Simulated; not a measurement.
**Guessed and relaxed cells of NdBi2S3**

The cell of NdBi2S3 is invented: random cell by space group and Wyckoff sites (I4mm, No. 107). The dimensions are guesses.

start.cif

```cif
data_structure
_symmetry_space_group_name_H-M 'I4mm'
_symmetry_Int_Tables_number 107
_cell_length_a 6.0648
_cell_length_b 6.0648
_cell_length_c 9.2896
_cell_angle_alpha 90.000
_cell_angle_beta 90.000
_cell_angle_gamma 90.000
_cell_volume 341.69
loop_
_atom_site_label
_atom_site_type_symbol
_atom_site_symmetry_multiplicity
_atom_site_Wyckoff_symbol
_atom_site_fract_x
_atom_site_fract_y
_atom_site_fract_z
_atom_site_occupancy
Nd1 Nd 2 a 0.00000 0.00000 0.08864 1
Bi1 Bi 4 b 0.00000 0.50000 0.42812 1
S1 S 4 b 0.00000 0.50000 0.11629 1
S2 S 2 a 0.50000 0.50000 0.33380 1
```

Computed with an electronic-structure code, DFT PBE, scalar-relativistic, plane waves, PAW, and for the lanthanide a 4f-in-core norm-conserving potential. Cutoff 660 eV, Gaussian smearing, Γ-centred meshes. Cell and atoms relax first on a coarse mesh, the cell is then made exact in the group found at 0.06 to 0.08 Å, and last on a converged mesh; the steps can't lower the symmetry of their start. No spin polarisation.

end.cif

```cif
data_structure
_symmetry_space_group_name_H-M 'I4mm'
_symmetry_Int_Tables_number 107
_cell_length_a 5.6172
_cell_length_b 5.6172
_cell_length_c 11.5625
_cell_angle_alpha 90.000
_cell_angle_beta 90.000
_cell_angle_gamma 90.000
_cell_volume 364.82
loop_
_atom_site_label
_atom_site_type_symbol
_atom_site_symmetry_multiplicity
_atom_site_Wyckoff_symbol
_atom_site_fract_x
_atom_site_fract_y
_atom_site_fract_z
_atom_site_occupancy
Nd1 Nd 2 a 0.00000 0.00000 0.15206 1
Bi1 Bi 4 b 0.00000 0.50000 0.35056 1
S1 S 4 b 0.00000 0.50000 0.12735 1
S2 S 2 a 0.50000 0.50000 0.40340 1
```

The symmetry stays I4mm (No. 107). The volume per atom grows by 6.8 %, from 28.5 to 30.4 Å³. The shortest distance goes from 1.75 Å (Bi–S) to 2.58 Å (Bi–S). The ratio c/a of the conventional cell changes by a factor of 1.34.

For NdBi2S3, the volume per atom is 30.40 Å³, the density is 5.99 g/cm³ and the formation energy is −0.79 eV/atom. The gap on the 8×8×8 mesh of the 6-atom cell is 0 eV (a metal).

Formation energies are uncorrected and refer to the elements' standard structures at the same level. It lies below the elements, which doesn't yet make it stable against other compounds or structures.

The last run used Gaussian smearing of 0.10 eV. Spin–orbit coupling, which can matter for Bi, is left out. An odd number of valence electrons (the lanthanide is held trivalent, its 4f shell in the core) allows no gap without spin; another valence of the lanthanide, a larger cell or a magnetic state could open one. The reference form of S is held partly by dispersion forces, which this level lacks. Symmetry constrained the relaxation, so the result can be a saddle point.

The lanthanide is trivalent by construction, without f bands, f moments or other valences. The reference runs of the other elements, and any phases without the lanthanide, used 420 eV, which shifts energies against them by under 10 meV/atom. The lanthanide's reference is the lowest of its hcp, dhcp and fcc cells.

Cost: of two of the runs behind this (PBE cell relaxation; inputs of 6 atoms), the shorter needed 49 s of wall time and the longer 84 s, on one thread of AMD EPYC 9R45 (Zen 5). Launch command: `dft run input.yaml --threads 1 --pin off --max-ram 2816MiB --backend cpu --events-out ev --progress --plain --runs-dir out`. The hosts were shared, and the program was a development build.
